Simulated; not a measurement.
**ReSe₂: phonons across the zone**

These are results of DFT PBE, scalar-relativistic, plane waves, PAW, not measurements. Settings: 420 eV plane-wave cutoff, Γ-centred 12×12×2 mesh, Gaussian smearing of 0.10 eV. No spin polarisation. Phonons by linear response, acoustic sum rule imposed.

Relaxed structure:
```
CELL_PARAMETERS angstrom
3.45957 0.00000 0.00000
-1.72978 2.99607 0.00000
0.00000 0.00000 14.68178
ATOMIC_POSITIONS crystal
Re 0.00000 0.00000 0.25000
Re 0.00000 0.00000 0.75000
Se 0.33333 0.66667 0.14498
Se 0.66667 0.33333 0.64498
Se 0.66667 0.33333 0.85502
Se 0.33333 0.66667 0.35502
```

The cell was found from a structure generator's guess, not taken from experiment. In a metal, frequencies and elastic constants depend on the k mesh and the smearing, soft modes and shear constants most. Some empty bands missed the eigensolver's threshold. Spin–orbit coupling is left out, which matters for heavy elements. The q mesh is coarse, so values between its points are rough. No dispersion correction is applied, so modes and constants that involve weak contacts between layers, chains or molecules come out too soft.

Force constants from linear response on a 3×3×1 q mesh.

Question: Is the structure dynamically stable on the q mesh?

Answer: No: at q = (0.333, 0.333, 0.000) a mode is imaginary, 87i cm⁻¹.

Question: Give the frequencies (cm⁻¹) at the zone-boundary points of high symmetry (interpolated where a point lies off the q mesh).

Answer:
| point | q | frequencies |
| --- | --- | --- |
| M | 0.500 0.000 0.000 | 49i 49i 35 36 79 79 177 177 181 182 202 202 204 204 216 217 234 234 |
| K | 0.333 0.333 0.000 | 87i 87i 15 15 90 90 174 174 189 189 193 193 201 201 223 223 233 233 |
| A | 0.000 0.000 0.500 | ≈0 ≈0 ≈0 ≈0 5 5 164 164 164 164 225 225 225 225 236 236 264 264 |
| L | 0.500 0.000 0.500 | 49i 49i 36 36 79 79 177 177 182 182 202 202 204 204 216 216 234 234 |
| H | 0.333 0.333 0.500 | 87i 87i 15 15 90 90 174 174 189 189 193 193 201 201 223 223 233 233 |

Run time: the PBE phonon run behind this took 10 min (wall time) on 3 threads of Intel Xeon at 2.7 GHz, with a peak memory of 3.2 GiB. Launch command: `dft run input.yaml --threads 3 --pin off --max-ram 7680MiB --backend cpu --events-out ev --progress --plain --runs-dir out`. The host was shared, and the program was a development build.
